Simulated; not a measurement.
Calculated with an electronic-structure code: Rb$_{2}$S$_{3}$, relaxation

Launch command:

```bash
dft run input.yaml --threads 2 --pin off --max-ram 3584MiB --backend cpu --events-out ev --progress --plain --runs-dir out
```

The input file (plane waves):

```yaml
crystal:
  lattice:
    - [3.798153, 5.405082, 0.0]
    - [3.798153, -5.405082, 0.0]
    - [0.0, 0.0, -7.849358]
  atoms:
    - { symbol: Rb, position: [0.5735, 0.4265, 0.3256] }
    - { symbol: Rb, position: [0.4265, 0.5735, 0.8256] }
    - { symbol: Rb, position: [0.0987, 0.9013, 0.0452] }
    - { symbol: Rb, position: [0.9013, 0.0987, 0.5452] }
    - { symbol: S, position: [0.7895, 0.2105, 0.0] }
    - { symbol: S, position: [0.2105, 0.7895, 0.5] }
    - { symbol: S, position: [0.0644, 0.397, 0.1651] }
    - { symbol: S, position: [0.9356, 0.603, 0.6651] }
    - { symbol: S, position: [0.603, 0.9356, 0.1651] }
    - { symbol: S, position: [0.397, 0.0644, 0.6651] }
  symmetry: { tolerance: 0.0003 }
kpoints:
  mp_grid: { grid: [4, 4, 4], shift: [0, 0, 0] }
magnetization:
  spin_polarized: false
scf:
  occupations: { method: fermi_dirac, width: 0.0765 }
  lower_state_search: "off"
hamiltonian:
  pseudopotentials: { kind: paw }
  xc: pbe
basis:
  ecutwfc: 420
  fft_grid_basis: typed
relax:
  max_steps: 60
  cell: { p_target: 0.0 }
output:
  forces: true
  stress: true
  eigenvalues: true
  bader: true
  populations: true
  elf: true
  write_potential: true
  volumetric_format: npy
  dos:
    e_range: [-12, 8]
    de: 0.05
    projected: { site_lists: { Rb: [Rb], S: [S] } }
checkpoint:
  read: saved_state
```

Origin of the cell: a known structure type with other elements, at an estimated volume, so it need not be a known compound.

The saved state is a converged single point of the same cell.

Steps («new basis» is an SCF on plane waves selected anew at the same cell):

| step | ΔF (meV/atom) | max force component (eV/Å) | P (GPa) | volume (Å³) | SCF iterations | step was |
| --- | --- | --- | --- | --- | --- | --- |
| 1 | 0.0 | 1.579 | -2.00 | 322.28 | 5 | accepted |
| 2 | -30.4 | 0.719 | -0.96 | 320.96 | 6 | accepted |
| 3 | -36.6 | 0.339 | 0.49 | 320.64 | 6 | accepted |
| 4 | -36.0 | 0.267 | -0.07 | 327.02 | 6 | rejected |
| 5 | -38.6 | 0.039 | 0.01 | 321.06 | 9 | accepted |
| 6 | -38.3 | 0.095 | -0.01 | 321.85 | 6 | rejected |
| 7 | -38.7 | 0.017 | 0.01 | 321.33 | 8 | accepted |
| 8 | -38.7 | 0.002 | 0.00 | 321.62 | 6 | accepted |
| 9 | -38.7 | 0.002 | 0.00 | 321.62 | 4 | new basis |

Step 1, with forces in eV/Å:

```xyz
10
Lattice="3.798 5.405 0.000 3.798 -5.405 0.000 0.000 0.000 -7.849" Properties=species:S:1:pos:R:3:forces:R:3 pbc="T T T" step=1
Rb    3.798    0.795   -2.556    0.000    0.108    0.010
Rb    3.798   -0.795   -6.480    0.000   -0.108    0.010
Rb    3.798   -4.338   -0.355    0.000    0.005    0.014
Rb    3.798    4.338   -4.279    0.000   -0.005    0.014
S     3.798    3.130    0.000    0.000    0.617   -1.579
S     3.798   -3.130   -3.925    0.000   -0.617   -1.579
S     1.752   -1.798   -1.296   -0.881   -0.257    0.777
S     5.844    1.798   -5.221    0.881    0.257    0.777
S     5.844   -1.798   -1.296    0.881   -0.257    0.777
S     1.752    1.798   -5.221   -0.881    0.257    0.777
```

Step 2, with forces in eV/Å:

```xyz
10
Lattice="3.809 5.361 0.000 3.809 -5.361 0.000 0.000 0.000 -7.859" Properties=species:S:1:pos:R:3:forces:R:3 pbc="T T T" step=2
Rb    3.809    0.811   -2.548    0.000    0.049    0.036
Rb    3.809   -0.811   -6.477    0.000   -0.049    0.036
Rb    3.809   -4.254   -0.355    0.000   -0.030    0.000
Rb    3.809    4.254   -4.284    0.000    0.030    0.000
S     3.809    3.168   -0.065    0.000    0.265   -0.719
S     3.809   -3.168   -3.994    0.000   -0.265   -0.719
S     1.736   -1.747   -1.270   -0.519   -0.099    0.342
S     5.883    1.747   -5.200    0.519    0.099    0.342
S     5.883   -1.747   -1.270    0.519   -0.099    0.342
S     1.736    1.747   -5.200   -0.519    0.099    0.342
```

Step 3, with forces in eV/Å:

```xyz
10
Lattice="3.789 5.331 0.000 3.789 -5.331 0.000 0.000 0.000 -7.938" Properties=species:S:1:pos:R:3:forces:R:3 pbc="T T T" step=3
Rb    3.789    0.833   -2.547    0.000    0.006    0.029
Rb    3.789   -0.833   -6.516    0.000   -0.006    0.029
Rb    3.789   -4.187   -0.371    0.000   -0.018   -0.014
Rb    3.789    4.187   -4.340    0.000    0.018   -0.014
S     3.789    3.203   -0.113    0.000   -0.136    0.339
S     3.789   -3.203   -4.082    0.000    0.136    0.339
S     1.674   -1.690   -1.267    0.327    0.068   -0.177
S     5.904    1.690   -5.236   -0.327   -0.068   -0.177
S     5.904   -1.690   -1.267   -0.327    0.068   -0.177
S     1.674    1.690   -5.236    0.327   -0.068   -0.177
```

Step 5, with forces in eV/Å:

```xyz
10
Lattice="3.779 5.326 0.000 3.779 -5.326 0.000 0.000 0.000 -7.974" Properties=species:S:1:pos:R:3:forces:R:3 pbc="T T T" step=5
Rb    3.779    0.842   -2.533    0.000    0.014    0.001
Rb    3.779   -0.842   -6.520    0.000   -0.014    0.001
Rb    3.779   -4.187   -0.371    0.000   -0.001   -0.004
Rb    3.779    4.187   -4.358    0.000    0.001   -0.004
S     3.779    3.209   -0.119    0.000   -0.004   -0.039
S     3.779   -3.209   -4.107    0.000    0.004   -0.039
S     1.699   -1.674   -1.283   -0.007   -0.012    0.021
S     5.860    1.674   -5.270    0.007    0.012    0.021
S     5.860   -1.674   -1.283    0.007   -0.012    0.021
S     1.699    1.674   -5.270   -0.007    0.012    0.021
```

Step 7, with forces in eV/Å:

```xyz
10
Lattice="3.781 5.337 0.000 3.781 -5.337 0.000 0.000 0.000 -7.961" Properties=species:S:1:pos:R:3:forces:R:3 pbc="T T T" step=7
Rb    3.781    0.852   -2.528    0.000    0.008    0.000
Rb    3.781   -0.852   -6.508    0.000   -0.008    0.000
Rb    3.781   -4.199   -0.375    0.000   -0.001   -0.001
Rb    3.781    4.199   -4.356    0.000    0.001   -0.001
S     3.781    3.213   -0.119    0.000   -0.002   -0.017
S     3.781   -3.213   -4.099    0.000    0.002   -0.017
S     1.700   -1.680   -1.279   -0.003   -0.005    0.009
S     5.863    1.680   -5.260    0.003    0.005    0.009
S     5.863   -1.680   -1.279    0.003   -0.005    0.009
S     1.700    1.680   -5.260   -0.003    0.005    0.009
```

Step 9, with forces in eV/Å:

```xyz
10
Lattice="3.784 5.348 0.000 3.784 -5.348 0.000 0.000 0.000 -7.947" Properties=species:S:1:pos:R:3:forces:R:3 pbc="T T T" step=9
Rb    3.784    0.863   -2.521    0.000    0.002    0.000
Rb    3.784   -0.863   -6.494    0.000   -0.002    0.000
Rb    3.784   -4.210   -0.381    0.000   -0.001    0.000
Rb    3.784    4.210   -4.354    0.000    0.001    0.000
S     3.784    3.220   -0.117    0.000    0.000    0.000
S     3.784   -3.220   -4.091    0.000    0.000    0.000
S     1.701   -1.683   -1.276    0.000    0.001    0.000
S     5.867    1.683   -5.249    0.000   -0.001    0.000
S     5.867   -1.683   -1.276    0.000    0.001    0.000
S     1.701    1.683   -5.249    0.000   -0.001    0.000
```

| Quantity | Value |
| --- | --- |
| Free energy lowered by | 38.7 meV/atom |
| Volume change | -0.21 % |
| Final pressure | 0.00 GPa |
| Relaxation steps listed | 9 |
| Gap on the mesh | 1.31 eV |

Caveats: the relaxation held the start's symmetry, so the end may be a saddle point.

The run took 3.1 min on 2 threads of Arm Neoverse V1 (shared host), peak memory 0.62 GiB, from a saved density.
